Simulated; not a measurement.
## Structure optimisation: tantalum, simple cubic

These are results of DFT, LDA (PW92), plane waves (420 eV) with PAW, scalar-relativistic, not measurements. (PAW data from PBE, frozen cores regenerated.)

k-point mesh 12×12×12, Fermi-Dirac smearing 0.1 eV, no spin polarisation. Cell and atoms relax.

Starting structure:

```yaml
crystal:
  lattice:
    - [2.69200, 0.00000, 0.00000]
    - [0.00000, 2.69200, 0.00000]
    - [0.00000, 0.00000, 2.69200]
  atoms:
    - { symbol: Ta, position: [0.00000, 0.00000, 0.00000] }
```

The pressure at the start is -1.5 GPa. By how much does the volume change?

From 19.51 to 19.33 Å³ per atom, -0.9 %. The final cell has a = 2.684 Å.

How much energy does the relaxation gain?

0.9 meV per atom.

Path of the relaxation (the plane waves are chosen anew near the end, which can shift the energy a little):

```json
{"step": "0", "E − E(final) (meV/atom)": "0.88", "V (Å³/atom)": "19.508", "P (GPa)": "-1.53", "max force (eV/Å)": "0.000"}
{"step": "1", "E − E(final) (meV/atom)": "-0.04", "V (Å³/atom)": "19.330", "P (GPa)": "-0.03", "max force (eV/Å)": "0.000"}
{"step": "2", "E − E(final) (meV/atom)": "0.00", "V (Å³/atom)": "19.330", "P (GPa)": "-0.04", "max force (eV/Å)": "0.000"}
```

The run behind this took 2.6 s of wall time on 2 threads (processor not recorded). The program was a development build.
